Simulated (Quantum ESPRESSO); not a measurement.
Set up this calculation in Quantum ESPRESSO 7.5, as the native input.

| Quantity | Value |
| --- | --- |
| Task | single point |
| Functional | PBE |
| Potentials or basis | SSSP 1.3 efficiency PBE |
| Cutoff | 816 eV |
| Density cutoff | 3265 eV |
| k mesh | 9 × 9 × 7 |
| Occupations | fermi-dirac, width 0.05 eV |
| Spin | no spin polarisation |
| Mixing beta | 0.5 |
| Most SCF iterations | 120 |
| SCF threshold | 4e-10 Ry |

The system is AgPd.

```
Ag Pd
1.0
     2.84256    0.00000    0.00000
     0.00000    2.84256    0.00000
     0.00000    0.00000    4.07453
Ag Pd
1 1
Cartesian
  1.4213 1.4213 2.0373
  0.0000 0.0000 0.0000
```

The cell was built by a generator and needn't be a form met in nature.

The input as run:

pw.in

```
&CONTROL
  calculation = 'scf'
  prefix = 'pwscf'
  outdir = './tmp'
  pseudo_dir = './pseudo'
  tprnfor = .true.
  tstress = .true.
  disk_io = 'nowf'
/
&SYSTEM
  ibrav = 0
  nat = 2
  ntyp = 2
  ecutwfc = 60
  nbnd = 27
  occupations = 'smearing'
  smearing = 'fd'
  degauss = 0.00367493
/
&ELECTRONS
  conv_thr = 4d-10
  electron_maxstep = 120
  mixing_beta = 0.5
/
ATOMIC_SPECIES
Ag   107.8682 Ag_ONCV_PBE-1.0.oncvpsp.upf
Pd   106.4200 Pd_ONCV_PBE-1.0.oncvpsp.upf
CELL_PARAMETERS angstrom
   2.8425600000    0.0000000000    0.0000000000
   0.0000000000    2.8425600000    0.0000000000
   0.0000000000    0.0000000000    4.0745300000
ATOMIC_POSITIONS crystal
Ag     0.5000000000    0.5000000000    0.5000000000
Pd     0.0000000000    0.0000000000    0.0000000000
K_POINTS automatic
9 9 7 0 0 0
```

Potentials or basis: SSSP 1.3 efficiency PBE.

Run with:

```bash
$ OMP_NUM_THREADS=1 pw.x -in pw.in > pw.out
```

It gave:

- Pressure: -0.2 GPa
- Band gap on the k mesh: none (metal or under the smearing width)

Run time: 39 s on 1 thread of Arm Neoverse V1, with other jobs on the host, peak memory 0.08 GiB.
